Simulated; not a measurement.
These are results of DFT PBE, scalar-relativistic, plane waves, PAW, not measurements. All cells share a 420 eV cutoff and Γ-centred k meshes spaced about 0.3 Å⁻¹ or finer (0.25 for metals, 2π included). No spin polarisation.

Relaxed structures of K4TeBr2, with energies over the first row. Coordination counts Br or Te atoms around K (for each partner element, those within 1.25 times its shortest distance or 1.15 times the sum of covalent radii, where it is the nearest in units of that sum or under 1.3; a plus sign parts groups by distance over the sum of covalent radii; a slash parts the counts of unlike sites).

```
#    form                   sites  V (Å³/atom)  coordination  ΔE (meV/atom)
1    Cmmm  K 4j, 4i; Te 2a; Br 4j         45.6         K 4/5              0
2    R-3m  K 6c, 6c; Te 3a; Br 6c         42.5     K 5/3+3+1              2
3  I4/mmm  K 4e, 4c; Te 2a; Br 4d         47.4       K 2+2/5             31
4    I4mm      K 8c; Te 2a; Br 4b         39.5           K 6             76
5  P4/mmm      K 4j; Te 1d; Br 2f         56.8           K 4             96
```

A further structure, relaxed alike:

```
CELL_PARAMETERS angstrom
0.00000 4.20469 8.84200
4.04256 0.00000 8.84200
4.04256 4.20469 0.00000
ATOMIC_POSITIONS crystal
K 0.89500 0.38606 0.61394
K 0.38606 0.89500 0.10500
K 0.61394 0.10500 0.89500
K 0.10500 0.61394 0.38606
Te 0.50000 0.50000 0.50000
Br 0.00000 0.50000 0.00000
Br 0.50000 0.00000 0.50000
```

Question: Place it among the others.

Answer: It is the highest, 109 meV/atom above row 1, with space group Fmmm (No. 69) and 42.9 Å³/atom. Counting Br or Te atoms around K, this cell has K 5 and row 1 has K 4/5. Around K lie 1 Te at 3.28 Å, 4 Br at 3.48–3.52 Å and 5 K at 3.87–4.28 Å; around Te lie 4 K at 3.28 Å; around Br lie 8 K at 3.48–3.52 Å and 4 Br at 4.04–4.20 Å.

Spin–orbit coupling, which can matter for Te, is left out. With atoms moved at random, row 2 ended within 5 meV/atom of its own energy, in a cell of lower symmetry. With atoms moved at random, row 1 and row 3 came back. Row 4, row 5 and the further cell had no clear such test and can be saddle points.

Wall time of the runs, where recorded: PBE cell relaxation (6 runs, 7 atoms), 82 s to 2.7 min each on one thread; PBE phonon run, 11 min on 3 threads. They ran on Intel Xeon Platinum 8488C (Sapphire Rapids). Launch command of the longest: `dft run input.yaml --threads 3 --pin off --max-ram 7680MiB --backend cpu --events-out ev --progress --plain --runs-dir out`. The times give a sense of scale, and aren't a controlled comparison. The hosts were shared, so the times are rough. The program was a development build.
